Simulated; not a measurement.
This guess for LaC₂ is about to be relaxed.

```
La C
1.0
     2.99961    0.00000    0.00000
    -1.49981    2.59774    0.00000
     0.00000    0.00000    7.24595
La C
1 2
Direct
  0.00000 0.00000 0.00000
  0.33333 0.66667 0.65327
  0.66667 0.33333 0.34673
```

Method: DFT PBE, scalar-relativistic, plane waves, PAW. Cutoff 420 eV, Gaussian smearing, Γ-centred meshes. Cell and atoms relax first on a coarse mesh and then on a finer one. In between, the cell is made exact in the group found at 0.06 Å. In metals the finer mesh still leaves noise of several meV/atom or more. The steps can't lower the symmetry of their start. No spin polarisation.

A guess keeps its type if space group and coordination stay and the shape of the cell changes little (axis ratios within about 15 %, angles within 6°); the volume may change.

Q: Will the relaxed cell still be of the starting type?

A: It doesn't keep its type. The symmetry goes from P-3m1 (No. 164) to P6/mmm (No. 191). The end has the AlB2 type. The volume per atom shrinks by 39.3 %, from 18.8 to 11.4 Å³. The shortest distance goes from 2.82 Å (C–C) to 1.76 Å (C–C). Counting neighbours within 15 % of an atom's shortest distance, the start has C 12, La 12 and the end C 3, La 18. In detail, at the end La has 12 C at 2.77 Å and 6 La at 3.04 Å; C is surrounded by 3 C at 1.76 Å and 6 La at 2.77 Å.

```
CELL_PARAMETERS angstrom
3.04156 0.00000 0.00000
-1.52078 2.63407 0.00000
0.00000 0.00000 4.27469
ATOMIC_POSITIONS crystal
La 0.00000 0.00000 0.00000
C 0.33333 0.66667 0.50000
C 0.66667 0.33333 0.50000
```

The last run used an 18×18×12 mesh (in the run's order of axes) for its 3-atom cell and Gaussian smearing of 0.10 eV. An odd number of electrons in the primitive cell allows no gap without spin; a larger cell or a magnetic state could open one. The cell is a metal run without spin; a magnetic state may lie lower. A structure relaxed within its symmetry needn't be a true minimum.

Wall time of the runs with 3 atoms in the input, where recorded: PBE single point, 2 s; PBE cell relaxation (2 runs), 35 to 57 s each. They ran on one thread of Arm Neoverse V2. Launch command: `dft run input.yaml --threads 1 --pin off --max-ram 2048MiB --backend cpu --events-out ev --progress --plain --runs-dir out`. This isn't a like-for-like benchmark. The hosts were shared with other jobs. The program was a development build.
